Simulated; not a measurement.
input.yaml

```yaml
crystal:
  lattice:
    - [2.8743522722, 0.0, 0.0]
    - [-1.4371761361, 2.4892620872, 0.0]
    - [0.0, 0.0, 5.0978833466]
  atoms:
    - { symbol: Mo, position: [0.3333333333, 0.6666666667, 0.25] }
    - { symbol: Mo, position: [0.6666666667, 0.3333333333, 0.75] }
hamiltonian:
  xc: revpbe
  pseudopotentials:
    kind: paw
    paw:
      Mo: "pseudopotentials/Mo.paw"
basis:
  ecutwfc: 420
  fft_grid_basis: typed
kpoints:
  mp_grid: { grid: [15, 15, 7], shift: [0, 0, 0] }
magnetization:
  spin_polarized: false
scf:
  occupations: { method: fermi_dirac, width: 0.1 }
  lower_state_search: "off"
output:
  stress: true
```

Terminal output

```
Engine: dft, aarch64-unknown-linux-gnu
Pseudopotentials: kind: paw
Pseudopotential: Mo, paw, valence charge 14, recommended cutoff 420 eV (normal) 
Functional definition: revPBE
  parameter kappa = 1.245
  parameter beta = 0.06672455060314922
  exchange = pbe_x(kappa = kappa, mu = beta*pi^2/3)
  correlation = pbe_c(beta = beta)
Crystal: 2 atoms, lattice volume = 36.475 Å³
Basis set: ecut = 420 eV, 713 PW (Γ)
Bands: 18, of which v1, the nominal top of the filled ones, is band 14 counted from 1 (13 counted from 0)
Symmetry: 24 space group operations
Space group: P63/mmc (ITA 194), of the structure as read, at distance tolerance 3.3e-5 Å
k-points: 108 of 1575
Non-local potential: Mo, projectors of the file, l = 0: 3, l = 1: 2, l = 2: 2, l = 3: 1
PAW form: soft (Blöchl's): semilocal exchange-correlation on the pseudo side does not see the compensation charge
PAW frozen core: Mo, regenerated for the run's functional, and the local potential with it (the file was generated under x = pbe(κ = 0.804, μ = 0.2195149727645171), c = pbe(β = 0.06672455060314922))
PAW one-centre angular grid: Mo, 590 points (default); XC on 64 Gauss nodes
Initial density: superposition of atomic densities (neutral atoms: chi_scale 0, normalization atom), corrected by the library's trained network
Initial wavefunctions: pseudopotential atomic-orbital guess
Functional: x = revpbe(κ = 1.245, μ = 0.2195149727645171), c = pbe(β = 0.06672455060314922)
SCF iter   1: F=—  HF=-9920.916021 eV  |F-HF|=—  |Δ(HF+E_count)|=         —  Δρ=5.04e-3  dr2=8.49e-3  ethr=1.77e-3  ⟨swp⟩=5.0  Hψ=8658  notcnv=0
SCF iter   2: F=—  HF=-9920.915266 eV  |F-HF|=—  |Δ(HF+E_count)|=   7.54e-4  Δρ=2.91e-3  dr2=2.79e-3  ethr=3.03e-5  ⟨swp⟩=1.5  Hψ=3031  notcnv=0
SCF iter   3: F=—  HF=-9920.914900 eV  |F-HF|=—  |Δ(HF+E_count)|=   3.67e-4  Δρ=4.80e-4  dr2=6.94e-5  ethr=9.97e-6  ⟨swp⟩=2.0  Hψ=2603  notcnv=0
SCF iter   4: F=—  HF=-9920.914890 eV  |F-HF|=—  |Δ(HF+E_count)|=   1.02e-5  Δρ=1.02e-4  dr2=2.64e-6  ethr=2.48e-7  ⟨swp⟩=2.2  Hψ=3359  notcnv=0
SCF iter   5: F=—  HF=-9920.914890 eV  |F-HF|=—  |Δ(HF+E_count)|=   1.10e-7  Δρ=2.69e-5  dr2=1.92e-7  ethr=9.42e-9  ⟨swp⟩=3.0  Hψ=3726  notcnv=0
SCF iter   6: F=-9920.914890 eV  HF=-9920.914890 eV  |F-HF|=3.11e-10  |Δ(HF+E_count)|=   1.54e-8  Δρ=3.05e-6  dr2=2.41e-9  ethr=3.57e-10  ⟨swp⟩=4.0  Hψ=6817  notcnv=0
SCF 1 converged in 6 iterations: F = -9920.914890 eV  dr2 = 2.41e-9
SCF converged after 6 iterations
Free energy (F): -9920.914890 eV
Harris-Foulkes:  -9920.914890 eV  (|F-HF|=3.11e-10)
Internal energy: -9920.816687 eV  (E = F + TS)
E sigma→0 (E₀):  -9920.865789 eV
Entropy (-TS):   -0.098202 eV (-49.101 meV/atom)
Fermi energy:    17.367880 eV
--- Per-component energies (eV) ---
  E_band       = -200.259031
  E_kinetic    = 872.075388
  E_local      = -1798.662963  (includes V_loc(G=0)·N_el)
  E_nonlocal   = 284.013138
  E_hartree    = 590.340679
  E_xc         = -363.332249
  E_vxc        = -452.604217  (∫ρ·V_xc dr)
  E_paw        = -6411.508401  (= ΣΔE_a)
  E_vpaw       = -285.762831  (= ΣTr[D̂ρ^β])
  E_aug_tail   = 0.000090  (compensation charges beyond the density's cutoff)
  E_ewald      = -3093.611194
  E_core_change = -0.131176  (= ΣΔE_core)
  E_smearing   = -0.098202  (= −TS)
  E_closure    = -0.000000  (closes the sum)
  Σ components = -9920.914890   (vs F -9920.914890, Δ=0.00e0)
--- Stress (GPa, compression-positive) ---
      -21.823024      -0.000000       0.000000
        0.000000     -21.823024       0.000000
        0.000000       0.000000     -18.156971
  P = ⅓ Tr σ = -20.6010 GPa (-206.010 kbar)
```

Run time: the revPBE equation of state behind this (2 atoms in its input) took 1.9 s on 2 threads (processor not recorded). The program was a development build.
